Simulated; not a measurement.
Computed with an electronic-structure code, DFT PBE, scalar-relativistic, plane waves, PAW. All cells share a 420 eV cutoff and Γ-centred k meshes spaced at most about 0.3 Å⁻¹ (about 0.25 or finer for metals, 2π included). No spin polarisation.

Each guess is relaxed in cell and atoms at zero pressure, on a coarse mesh first where it starts far from rest and then on a converged one. The steps can't lower the symmetry of the start, but it can rise. Energies are static (0 K, no zero-point motion).

Two unrelaxed guesses for Al2BAs3:

Guess 1.

```
CELL_PARAMETERS angstrom
-2.87230 2.87230 3.49254
2.87230 -2.87230 3.49254
2.87230 2.87230 -3.49254
ATOMIC_POSITIONS crystal
Al 0.75000 0.25000 0.50000
Al 0.25000 0.75000 0.50000
B 0.00000 0.00000 0.00000
As 0.50000 0.00000 0.50000
As 0.00000 0.50000 0.50000
As 0.50000 0.50000 0.00000
```

Guess 2.

```
CELL_PARAMETERS angstrom
-1.86772 1.86772 7.92405
1.86772 -1.86772 7.92405
1.86772 1.86772 -7.92405
ATOMIC_POSITIONS crystal
Al 0.66667 0.66667 0.00000
Al 0.33333 0.33333 0.00000
B 0.00000 0.00000 0.00000
As 0.58333 0.08333 0.50000
As 0.25000 0.75000 0.50000
As 0.91667 0.41667 0.50000
```

Task: Do they relax into the same structure? If not, which is lower?

Result: No. Guess 2 ends lower, by 1.03 eV/atom. Guess 1: I4/mmm at 19.2 Å³/atom → I4/mmm at 20.9 Å³/atom; Guess 2: I-4m2 at 18.4 Å³/atom → I-4m2 at 20.1 Å³/atom. Counting As atoms around Al and B (those within 1.25 times the shortest such distance or 1.15 times the sum of covalent radii, 1.27 where that leaves under three; the shortest distance is added where it exceeds 1.18 times the sum of covalent radii), the end of guess 1 has Al 2, B 4 from 2.4 Å and the end of guess 2 has Al 4, B 4. The end of guess 1 holds As–As nets (shortest 2.44 Å); in the end of guess 2 the shortest As–As distance is 3.52 Å. End of guess 1. Conventional cell: a = 4.878 Å, c = 10.543 Å. Al is surrounded by 2 As at 2.64 Å; B is surrounded by 4 As at 2.44 Å; As on a site of symmetry mmm is surrounded by 2 As at 2.44 Å, 2 B at 2.44 Å and 2 Al at 2.64 Å; 1 more site not described. End of guess 2. Conventional cell: a = 3.799 Å, c = 16.744 Å. Around Al lie 4 As at 2.43–2.44 Å; B is surrounded by 4 As at 2.22 Å; As on a site of symmetry 2mm is surrounded by 2 B at 2.22 Å and 2 Al at 2.44 Å; 1 more site not described.

Cells without such a test can be saddle points. Shaken at random and relaxed again, the end of guess 2 came back.
